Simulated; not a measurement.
An input:

```yaml
crystal:
  lattice:
    - [3.66768426, 0.0, 0.0]
    - [-1.83384213, 3.1763077422, 0.0]
    - [0.0, 0.0, 11.7525667391]
  atoms:
    - { symbol: Lu, position: [0.0, 0.0, 0.0] }
    - { symbol: Lu, position: [0.0, 0.0, 0.5] }
    - { symbol: Lu, position: [0.3333333333, 0.6666666667, 0.25] }
    - { symbol: Lu, position: [0.6666666667, 0.3333333333, 0.75] }
hamiltonian:
  xc: rpbe
  pseudopotentials:
    kind: paw
    paw:
      Lu: "pseudopotentials/Lu.paw"
basis:
  ecutwfc: 420
  fft_grid_basis: typed
kpoints:
  mp_grid: { grid: [12, 12, 4], shift: [0, 0, 0] }
magnetization:
  spin_polarized: false
scf:
  occupations: { method: fermi_dirac, width: 0.1 }
  lower_state_search: "off"
output:
  stress: true
```

Output

```
Engine: dft, aarch64-unknown-linux-gnu
Pseudopotentials: kind: paw
Pseudopotential: Lu, paw, valence charge 25, recommended cutoff 420 eV (normal) 
Functional definition: RPBE
  parameter kappa = 0.804
  parameter beta = 0.06672455060314922
  exchange = rpbe_x(kappa = kappa, mu = beta*pi^2/3)
  correlation = pbe_c(beta = beta)
Crystal: 4 atoms, lattice volume = 136.914 Å³
Basis set: ecut = 420 eV, 2679 PW (Γ)
Bands: 60, of which v1, the nominal top of the filled ones, is band 50 counted from 1 (49 counted from 0)
Symmetry: 24 space group operations
Space group: P63/mmc (ITA 194), of the structure as read, at distance tolerance 5.2e-5 Å
k-points: 57 of 576
Non-local potential: Lu, projectors of the file, l = 0: 3, l = 1: 2, l = 2: 2, l = 3: 3
PAW form: soft (Blöchl's): semilocal exchange-correlation on the pseudo side does not see the compensation charge
PAW frozen core: Lu, regenerated for the run's functional, and the local potential with it (the file was generated under x = pbe(κ = 0.804, μ = 0.2195149727645171), c = pbe(β = 0.06672455060314922))
PAW one-centre angular grid: Lu, 590 points (default); XC on 64 Gauss nodes
Initial density: superposition of atomic densities (neutral atoms: chi_scale 0, normalization atom), corrected by the library's trained network
Initial wavefunctions: pseudopotential atomic-orbital guess
Functional: x = rpbe, c = pbe(β = 0.06672455060314922)
SCF iter   1: F=—  HF=-58978.813603 eV  |F-HF|=—  |Δ(HF+E_count)|=         —  Δρ=2.86e-3  dr2=9.96e-3  ethr=1.77e-3  ⟨swp⟩=7.2  Hψ=13055  notcnv=0
SCF iter   2: F=—  HF=-58978.806809 eV  |F-HF|=—  |Δ(HF+E_count)|=   6.79e-3  Δρ=2.05e-3  dr2=5.09e-3  ethr=9.96e-6  ⟨swp⟩=3.5  Hψ=10797  notcnv=0
SCF iter   3: F=—  HF=-58978.801120 eV  |F-HF|=—  |Δ(HF+E_count)|=   5.69e-3  Δρ=1.57e-3  dr2=3.54e-3  ethr=5.09e-6  ⟨swp⟩=3.4  Hψ=8020  notcnv=0
SCF iter   4: F=—  HF=-58978.801592 eV  |F-HF|=—  |Δ(HF+E_count)|=   4.72e-4  Δρ=8.76e-4  dr2=1.14e-3  ethr=3.54e-6  ⟨swp⟩=2.7  Hψ=7449  notcnv=0
SCF iter   5: F=—  HF=-58978.801799 eV  |F-HF|=—  |Δ(HF+E_count)|=   2.07e-4  Δρ=2.13e-4  dr2=4.42e-5  ethr=1.14e-6  ⟨swp⟩=2.2  Hψ=6000  notcnv=0
SCF iter   6: F=—  HF=-58978.801432 eV  |F-HF|=—  |Δ(HF+E_count)|=   3.67e-4  Δρ=8.12e-5  dr2=9.18e-6  ethr=4.42e-8  ⟨swp⟩=4.2  Hψ=10505  notcnv=0
SCF iter   7: F=—  HF=-58978.801428 eV  |F-HF|=—  |Δ(HF+E_count)|=   4.54e-6  Δρ=7.10e-5  dr2=6.16e-6  ethr=9.18e-9  ⟨swp⟩=3.4  Hψ=8977  notcnv=0
SCF iter   8: F=—  HF=-58978.801420 eV  |F-HF|=—  |Δ(HF+E_count)|=   7.25e-6  Δρ=1.66e-5  dr2=3.68e-7  ethr=6.16e-9  ⟨swp⟩=3.0  Hψ=8003  notcnv=0
SCF iter   9: F=—  HF=-58978.801420 eV  |F-HF|=—  |Δ(HF+E_count)|=   1.32e-7  Δρ=5.71e-6  dr2=3.98e-8  ethr=1.00e-10  ⟨swp⟩=7.2  Hψ=20825  notcnv=0
SCF iter  10: F=-58978.801419 eV  HF=-58978.801419 eV  |F-HF|=5.31e-9  |Δ(HF+E_count)|=   8.75e-7  Δρ=1.81e-6  dr2=5.40e-9  ethr=3.98e-11  ⟨swp⟩=7.7  Hψ=19832  notcnv=0
SCF 1 converged in 10 iterations: F = -58978.801419 eV  dr2 = 5.40e-9
SCF converged after 10 iterations
Free energy (F): -58978.801419 eV
Harris-Foulkes:  -58978.801419 eV  (|F-HF|=5.31e-9)
Internal energy: -58978.555593 eV  (E = F + TS)
E sigma→0 (E₀):  -58978.678506 eV
Entropy (-TS):   -0.245826 eV (-61.457 meV/atom)
Fermi energy:    11.527441 eV
--- Per-component energies (eV) ---
  E_band       = -272.575064
  E_kinetic    = 1656.285478
  E_local      = -28404.070187  (includes V_loc(G=0)·N_el)
  E_nonlocal   = 2302.322255
  E_hartree    = 11889.655260
  E_xc         = -867.142017
  E_vxc        = -1022.769294  (∫ρ·V_xc dr)
  E_paw        = -29544.377124  (= ΣΔE_a)
  E_vpaw       = 1416.348840  (= ΣTr[D̂ρ^β])
  E_aug_tail   = 0.000142  (compensation charges beyond the density's cutoff)
  E_ewald      = -16010.582770
  E_core_change = -0.646629  (= ΣΔE_core)
  E_smearing   = -0.245826  (= −TS)
  E_closure    = -0.000000  (closes the sum)
  Σ components = -58978.801419   (vs F -58978.801419, Δ=0.00e0)
--- Stress (GPa, compression-positive) ---
       -3.812648       0.000000       0.000000
        0.000000      -3.812648       0.000000
        0.000000       0.000000      -3.755903
  P = ⅓ Tr σ = -3.7937 GPa (-37.937 kbar)
```

Launched by

```sh
dft run input.yaml --threads 2 --pin off --max-ram 5120MiB --backend cpu --events-out ev --progress --plain --runs-dir out
```

On 2 threads of Arm Neoverse V2 (shared host) this took about 16 s of wall time and 31 s of CPU time.
